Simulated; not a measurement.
# Two states of EuH3Pd

```
Pd H Eu
1.0
     3.81817    0.00000    0.00000
     0.00000    3.81817    0.00000
     0.00000    0.00000    3.81817
Pd H Eu
1 3 1
Cartesian
  0.0000 0.0000 0.0000
  1.9091 0.0000 0.0000
  0.0000 1.9091 0.0000
  0.0000 0.0000 1.9091
  1.9091 1.9091 1.9091
```

Method: PBE; PAW, plane waves to 420 eV, 5×5×5 Γ-centred mesh, gaussian occupations (width 0.1045 eV), atoms fixed.

State A: no moments (no spin polarisation). State B: Eu5 down (collinear spin).

Question: Which state is lower, and how do they differ?

Answer: State B is lower by 1414.4 meV an atom at zero smearing; in free energy at this smearing B lies -1403.3 meV an atom from A.

```json
{"state": "A", "free energy (meV/atom)": "1403.3", "largest moment in a small sphere (μB)": "0.00", "net moment (μB/cell)": "0.00", "gap on mesh (eV)": "metal", "pressure (GPa)": "-3.9", "largest force (eV/Å)": "0.00"}
{"state": "B", "free energy (meV/atom)": "0.0", "largest moment in a small sphere (μB)": "6.68", "net moment (μB/cell)": "7.03", "gap on mesh (eV)": "metal", "pressure (GPa)": "-0.7", "largest force (eV/Å)": "0.00"}
```

Origin: a known structure type with other elements, at an estimated volume, so it need not be a known compound. Caveats: the k mesh is coarse if the cell is a metal; f shells without a U or exact exchange are poorly placed; open f shell without moments.

Cost: of two timed runs behind this (inputs of 5 atoms), the shorter needed 36 s of wall time and the longer 37 s, on one thread (processor not recorded). The program was a development build.
